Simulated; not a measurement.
## Cu, settings compared

The command:

```bash
dft run input.yaml --threads 1 --pin off --max-ram 2560MiB --backend cpu --events-out ev --progress --plain --runs-dir out
```

input.yaml:

```yaml
crystal:
  lattice:
    - [0.0, 1.88068, 1.88068]
    - [1.88068, 0.0, 1.88068]
    - [1.88068, 1.88068, 0.0]
  atoms:
    - { symbol: Cu, position: [0.0, 0.0, 0.0] }
  symmetry: { tolerance: 0.0003 }
kpoints:
  mp_grid: { grid: [8, 8, 8], shift: [0, 0, 0] }
magnetization:
  spin_polarized: false
scf:
  occupations: { method: gaussian, width: 0.0257 }
hamiltonian:
  pseudopotentials: { kind: paw }
  xc: pbe
basis:
  ecutwfc: 420
output:
  forces: true
  stress: true
  eigenvalues: true
relax:
  max_steps: 40
  cell: {}
```

Origin of the cell: a known structure type with other elements, at an estimated volume, so it need not be a known compound.

Output of this run (shortened):

```
Pseudopotentials: kind: paw
Pseudopotential: Cu, paw, valence charge 19, recommended cutoff 420 eV (normal), Cu.paw
Functional definition: PBE
  exchange = pbe_x(kappa = kappa, mu = beta*pi^2/3)
  correlation = pbe_c(beta = beta)
Crystal: 1 atoms, lattice volume = 13.304 Å³
Basis set: ecut = 420 eV, 259 PW (Γ), exchange–correlation on 36×36×36 points (8 copies of the dense FFT grid, shifted against one another)
Bands: 14, of which v1, the nominal top of the filled ones, is band 10 counted from 1 (9 counted from 0)
Symmetry: 48 space group operations
Space group: Fm-3m (ITA 225), of the structure as read, at distance tolerance 7.1e-4 Å
k-points: 29 of 512
Initial density: superposition of atomic densities (neutral atoms: chi_scale 0, normalization atom), corrected by the library's trained network
Functional: x = pbe(κ = 0.804, μ = 0.219515), c = pbe(β = 0.066725)
SCF iter   1: F=—  HF=-6625.093879 eV  Δρ=6.01e-4  dr2=1.04e-5
SCF iter   2: F=—  HF=-6625.093979 eV  Δρ=3.31e-4  dr2=3.95e-6
SCF iter   3: F=—  HF=-6625.093988 eV  Δρ=1.20e-4  dr2=6.39e-7
SCF iter   4: F=-6625.093989 eV  HF=-6625.093989 eV  Δρ=2.38e-5  dr2=1.57e-8
SCF iter   5: F=-6625.093989 eV  HF=-6625.093989 eV  Δρ=2.41e-6  dr2=1.26e-10
SCF iter   6: F=-6625.093989 eV  HF=-6625.093989 eV  Δρ=1.56e-7  dr2=1.73e-12
relax step   1: F+E_penalty+E_count = -6625.093989 eV  Δ(F+E_penalty+E_count) = +0.000e0 eV  max|allowed force component| = 0.000e0 eV/Å  Δτ_max = 0.0000 Å  P = -10.915 GPa  Ω = 13.304 Å³  (6 […]
relax step   2: F+E_penalty+E_count = -6625.135422 eV  Δ(F+E_penalty+E_count) = -4.143e-2 eV  max|allowed force component| = 0.000e0 eV/Å  Δτ_max = 0.0000 Å  P = -4.914 GPa  Ω = 12.496 Å³  en […]
relax step   3: F+E_penalty+E_count = -6625.142949 eV  Δ(F+E_penalty+E_count) = -7.527e-3 eV  max|allowed force component| = 0.000e0 eV/Å  Δτ_max = 0.0000 Å  P = +1.354 GPa  Ω = 11.905 Å³  en […]
relax step   4: F+E_penalty+E_count = -6625.143341 eV  Δ(F+E_penalty+E_count) = -3.925e-4 eV  max|allowed force component| = 0.000e0 eV/Å  Δτ_max = 0.0000 Å  P = -0.109 GPa  Ω = 12.028 Å³  en […]
relax step   5: F+E_penalty+E_count = -6625.143351 eV  Δ(F+E_penalty+E_count) = -9.123e-6 eV  max|allowed force component| = 0.000e0 eV/Å  Δτ_max = 0.0000 Å  P = -0.002 GPa  Ω = 12.018 Å³  en […]
relax step   6: F+E_penalty+E_count = -6625.142215 eV  Δ(F+E_penalty+E_count) = +1.136e-3 eV  max|allowed force component| = 0.000e0 eV/Å  Δτ_max = 0.0000 Å  P = +0.080 GPa  Ω = 12.018 Å³  stress off target by 7.98e-2 GPa […]
relax step   7: F+E_penalty+E_count = -6625.142212 eV  Δ(F+E_penalty+E_count) = +3.491e-6 eV  max|allowed force component| = 0.000e0 eV/Å  Δτ_max = 0.0000 Å  P = +0.000 GPa  Ω = 12.025 Å³  en […]
relax step   8: F+E_penalty+E_count = -6625.142229 eV  Δ(F+E_penalty+E_count) = -1.744e-5 eV  max|allowed force component| = 0.000e0 eV/Å  Δτ_max = 0.0000 Å  P = -0.004 GPa  Ω = 12.025 Å³  stress off target by 3.97e-3 GPa […]
SCF 8 converged in 8 iterations: F = -6625.142229 eV  dr2 = 0.0
basis re-selected at this cell: Δ(F+E_penalty+E_count) = -1.744e-5 eV, ΔP = -0.004 GPa vs the last step (what re-selecting the basis moved, of the pressure what is left beyond the Pulay corre […]
SCF converged after 8 iterations
Free energy (F): -6625.142229 eV
Harris-Foulkes:  -6625.142229 eV  (|F-HF|=9.09e-13)
Internal energy: -6625.141449 eV  (E = F + TS)
E sigma→0 (E₀):  -6625.141839 eV
Entropy (-TS):   -0.000780 eV (-0.780 meV/atom)
Fermi energy:    16.267411 eV
--- Per-component energies (eV) ---
  E_band       = -365.467457
  E_kinetic    = 299.770142
  E_local      = -4083.839620  (includes V_loc(G=0)·N_el)
  E_nonlocal   = 390.072406
  E_hartree    = 1798.090765
  E_xc         = -89.428357
  E_vxc        = -115.396058  (∫ρ·V_xc dr)
  E_paw        = -1663.103894  (= ΣΔE_a)
  E_vpaw       = -452.256115  (= ΣTr[D̂ρ^β])
  E_aug_tail   = 0.000257  (compensation charges beyond the density's cutoff)
  E_ewald      = -3276.703148
  E_smearing   = -0.000780  (= −TS)
  Σ components = -6625.142229   (vs F -6625.142229, Δ=0.00e0)
--- Forces (eV/Å), atoms counted from 1 ---
  atom   1  Cu    -0.000000     0.000000     0.000000
  max |Σ_I F_I| component: 0.0 eV/Å
--- Stress (GPa, compression-positive) ---
       -0.003972       0.000000       0.000000
        0.000000      -0.003972       0.000000
        0.000000       0.000000      -0.003972
  P = ⅓ Tr σ = -0.0040 GPa (-0.040 kbar)
--- Relaxed structure (6 steps of the walk, 6 accepted, 2 SCFs on fresh bases) ---
  F+E_penalty+E_count = -6625.142229 eV   max|allowed force component| = 0.000e0 eV/Å   (the final SCF, on the basis selected at the relaxed cell)
  cell:  # Å, volume = 12.0253 Å³
    - [0.0, 1.818395, 1.818395]
    - [1.818395, 0.0, 1.818395]
    - [1.818395, 1.818395, 0.0]
  atoms:
    - { symbol: Cu, position: [0.0, 0.0, 0.0] }
```

The same input was run again with these changes:

1. `hamiltonian.hubbard` default → { sites: [{ species: Cu, l: d, u_eff: 5.0 }], double_counting: fll }; `kpoints.mp_grid.shift` [0, 0, 0] → [0.5, 0.5, 0.5]
2. `scf.occupations.width` 0.0257 → default; `scf.occupations.method` gaussian → tetrahedron
3. `magnetization` { spin_polarized: false } → { spin_polarized: true } (starts: flip); `scf.mixing.preconditioner` default → local_kerker; typed moments: none
4. `crystal.lattice` scaled; `scf.max_iter` default → 50

| run | end | SCF iterations | volume (Å³/atom) | max force component (eV/Å) | moment (μB) | ΔE(σ→0) (meV/atom) |
| --- | --- | --- | --- | --- | --- | --- |
| base | converged | 50 | 12.03 | 0.000 | – | 0 |
| 1 | converged | 43 | 12.17 | 0.000 | – | – |
| 2 | converged | 55 | 11.94 | 0.000 | – | -40.13 |
| 3 | converged | 53 | 12.03 | 0.000 | 0.00 | 0.00 |
| 4 | converged | 86 | 12.03 | 0.000 | – | – |

Energies are compared only where functional, datasets, charge and starting cell are the same.

Caveats of the base run: no moments, though an odd count or open d shells may carry them; the k mesh is coarse if the cell is a metal; the relaxation held the start's symmetry, so the end may be a saddle point.

Run 1: the k mesh keeps only part of the crystal's symmetry.
Run 2: forces and stress under tetrahedra may miss the slope of the energy.
Run 3: spin is on but no moment was typed.

The base run ran for 3.8 s on 1 thread of Arm Neoverse V2, on a shared host, peak memory 0.26 GiB, from the program's own first density.
